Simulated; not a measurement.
**Is this LiC6 structure stable?**

The structure comes from a generated guess, relaxed at this level; another structure or a mixture of phases may lie lower.

All numbers below come from an electronic-structure code, DFT PBE+D3(BJ), scalar-relativistic, plane waves, PAW. The final run on the 7-atom cell used 420 eV, a Γ-centred 12×12×10 mesh, 0.10 eV smearing and no spin polarisation.

Space group P6/mmm (No. 191). a = 4.312 Å, b = 4.312 Å, c = 3.600 Å, α = 90.00°, β = 90.00°, γ = 120.00°
```csv
atom,site,symmetry,x,y,z
Li,1b,6/mmm,0.0000,0.0000,0.5000
C,6j,m2m,0.3337,0.0000,0.0000
```

The zero of energy is the elements' standard structures at the same level; no fitted shifts are applied.

**Question.** These tests were run: energy against the elements; phonons at Γ. What do they show?

**Answer.**

| test | result |
| --- | --- |
| energy against the elements | −0.01 eV/atom |
| phonons at Γ | lowest optical mode 232 cm⁻¹ |

It fails none of these tests outright. Other phases of the system weren't compared here, so this isn't yet thermodynamic stability. Phonons away from Γ weren't computed. Undecided within the accuracy: energy against the elements.

The k mesh leaves some 4 meV/atom of noise in the energy of each metallic cell. An odd number of electrons in the primitive cell allows no gap without spin; a larger cell or a magnetic state could open one. The cell is a metal run without spin; a magnetic state may lie lower. The run for the phonons used a 12×12×10 k mesh and Fermi–Dirac smearing of 0.15 eV.

Wall time of the runs, where recorded: PBE+D3(BJ) single point (7 atoms), 3.4 s; PBE+D3(BJ) cell relaxation (2 runs, 7 atoms), 79 to 96 s each; PBE+D3(BJ) phonon run, 4.7 min. They ran on one thread of Arm Neoverse N1. Launch command: `dft run input.yaml --threads 1 --pin off --max-ram 2048MiB --backend cpu --events-out ev --progress --plain --runs-dir out`. The times give a sense of scale, and aren't a controlled comparison. The hosts were shared with other jobs. The program was a development build.
